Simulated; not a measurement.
**What a trial cell of CsCaSi relaxes into**

Method: DFT PBE, scalar-relativistic, plane waves, PAW. Cutoff 420 eV, Γ-centred k mesh, Gaussian smearing, no spin polarisation in the final step.

CsCaSi was placed on the sites of a reported LiBeP cell (P4/nmm, No. 129), with Cs in place of Li, Ca in place of Be, Si in place of P, at a guessed volume.

```xyz
6
Lattice="4.9212 0.0000 0.0000 0.0000 4.9212 0.0000 0.0000 0.0000 8.2070" Properties=species:S:1:pos:R:3 pbc="T T T"
Cs    2.4606    0.0000    5.4084
Cs    0.0000    2.4606    2.7986
Ca    0.0000    0.0000    0.0000
Ca    2.4606    2.4606    0.0000
Si    2.4606    0.0000    1.7973
Si    0.0000    2.4606    6.4097
```

Cell and atoms relax at zero pressure; the relaxation can't lower the symmetry of the start. After a coarse first stage the cell is made exact in the group found at 0.06 Å.

Energies over the elements count from the elements' standard structures at the same level, with no empirical corrections.

Question: Describe the relaxed structure.

Answer: It keeps P4/nmm (No. 129). The result has the matlockite structure. Conventional cell: a = 5.431 Å, c = 8.241 Å. Cs is coordinated by 1 Si at 3.76 Å, 4 Ca at 4.11 Å, 4 Si at 4.19 Å, 4 Cs at 4.37 Å and 1 Si at 4.48 Å; Ca is coordinated by 4 Si at 3.06 Å; Si has 4 Ca at 3.06 Å.

```
Cs Ca Si
1.0
     5.43139    0.00000    0.00000
     0.00000    5.43139    0.00000
     0.00000    0.00000    8.24074
Cs Ca Si
2 2 2
Direct
  0.50000 0.00000 0.62633
  0.00000 0.50000 0.37367
  0.00000 0.00000 0.00000
  0.50000 0.50000 0.00000
  0.50000 0.00000 0.16982
  0.00000 0.50000 0.83018
```

Question: What are its volume, energy, density and gap?

Answer: The volume per atom is 40.52 Å³, the density is 2.75 g/cm³ and the energy over the elements is 0.02 eV/atom. The gap on the 8×8×6 mesh is 0 eV (a metal).

The final run used a 8×8×6 mesh on its 6-atom cell and 0.10 eV smearing. The k mesh leaves about 4 meV/atom of noise in metals. Symmetry constrained the relaxation, so the result can be a saddle point.

Cost: 3 runs of about 5.2 core-minutes in all, on Arm Neoverse V1 (shared hosts).